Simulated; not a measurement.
SnBi3 on several prototypes, a ranking of structure types by relaxed energy

Computed with the DFT code, driven from Python.

`prototypes_snbi3.py`:
```python
# -*- coding: utf-8 -*-
'''Relaxed energies of SnBi3 in several structure types.'''

import warnings

import dft as az
import numpy as np
import spglib

FUNCTIONAL = 'pbesol'
ECUT = 420
KSPACING = 0.27
FILLING = 'gaussian'
SMEARING_WIDTH = 0.05


def fe3al(A, B, a):
    return (
        az.Lattice.fcc(a)
        .space_group(225)
        .atom(A, (0, 0, 0))
        .atom(B, (0.5, 0.5, 0.5))
        .atom(B, (0.25, 0.25, 0.25))
        .primitive()
    )


def reo3(a_site, b_site, a):
    return (
        az.Lattice.cubic(a)
        .space_group(221)
        .atom(a_site, (0, 0, 0))
        .atom(b_site, (0.5, 0, 0))
    )


def cu3au(first, second, a):
    return (
        az.Lattice.cubic(a)
        .space_group(221)
        .atom(first, (0, 0, 0))
        .atom(second, (0, 0.5, 0.5))
    )


def solve(name, crystal):
    calc = (
        crystal.calculation()
        .functional(FUNCTIONAL)
        .basis(ECUT)
        .kpoints(spacing=KSPACING)
        .occupations(FILLING, width=SMEARING_WIDTH)
        .stress()
        .band_table()
    )
    calc = calc.relax(force_tolerance=0.01, max_steps=40, cell=True)
    return calc.run()

def relaxed_twice(name, crystal):
    # the second pass draws mesh and plane waves anew for the relaxed cell
    first = solve(name, crystal)
    again = az.Crystal(lattice=az.Lattice.of(first.lattice.cell_ang))
    for site in first.report['lattice']['sites']:
        again = again.atom(site['symbol'], site['position_frac'])
    return solve(name, again)


def volume_per_atom(outcome):
    return abs(np.linalg.det(outcome.lattice.cell_ang)) / len(outcome.lattice.sites)


def pressure_gpa(outcome):
    return float(np.trace(outcome.report['stress_gpa']) / 3)


def space_group(outcome):
    sites = outcome.report['lattice']['sites']
    kinds = sorted({site['symbol'] for site in sites})
    cell = (outcome.lattice.cell_ang, [site['position_frac'] for site in sites], [kinds.index(site['symbol']) for site in sites])
    return spglib.get_spacegroup(cell, symprec=0.01)

# a is a first guess in angstrom
warnings.simplefilter('ignore')

phases = {}
phases['Fe3Al'] = fe3al('Sn', 'Bi', 7.9)
phases['ReO3'] = reo3('Sn', 'Bi', 5.43)
phases['Cu3Au'] = cu3au('Sn', 'Bi', 4.98)

done = {}
for name, crystal in phases.items():
    try:
        done[name] = relaxed_twice(name, crystal)
    except az.NonConvergedError as error:
        print(name, 'did not converge:', str(error)[:120])

energy = {name: o.report['energy_sigma0_ev'] / len(o.lattice.sites) for name, o in done.items()}
lowest = min(energy.values())
rows = [(name, len(o.lattice.sites), 1000 * (energy[name] - lowest), volume_per_atom(o), pressure_gpa(o), space_group(o)) for name, o in done.items()]
rows.sort(key=lambda row: row[2])
print('     phase       atoms  dE (meV/atom)  V (A^3/atom)     P (GPa)  space group')
for row in rows:
    print(f'{str(row[0]):>10}  {row[1]:10d}  {row[2]:13.1f}  {row[3]:12.3f}  {row[4]:10.2f}  {str(row[5]):>11}')
print('lowest in energy:', rows[0][0])
```

```console
$ python prototypes_snbi3.py
     phase       atoms  dE (meV/atom)  V (A^3/atom)     P (GPa)  space group
     Cu3Au           4            0.0        29.498       -0.00  Pm-3m (221)
     Fe3Al           4           42.9        29.777       -0.03  Fm-3m (225)
      ReO3           4          827.1        48.699        0.03  Pm-3m (221)
lowest in energy: Cu3Au
```

Reading the output:
- Pressure is positive in compression.
- Spin-orbit coupling, which matters for elements this heavy, is left out.
- The cells are built on prototypes, so most aren't the phase found in nature. Rows bear the name of their start, and a relaxation keeps or raises the symmetry. Differences under about 40 meV an atom lie within the error of mesh and functional.
- Hardware and time: 58 s on 1 thread of AMD EPYC 7B13 (Zen 3), on a shared host, peak memory 0.57 GiB.

(A comment or docstring line of the script was reworded after the run, the code is as it ran.)
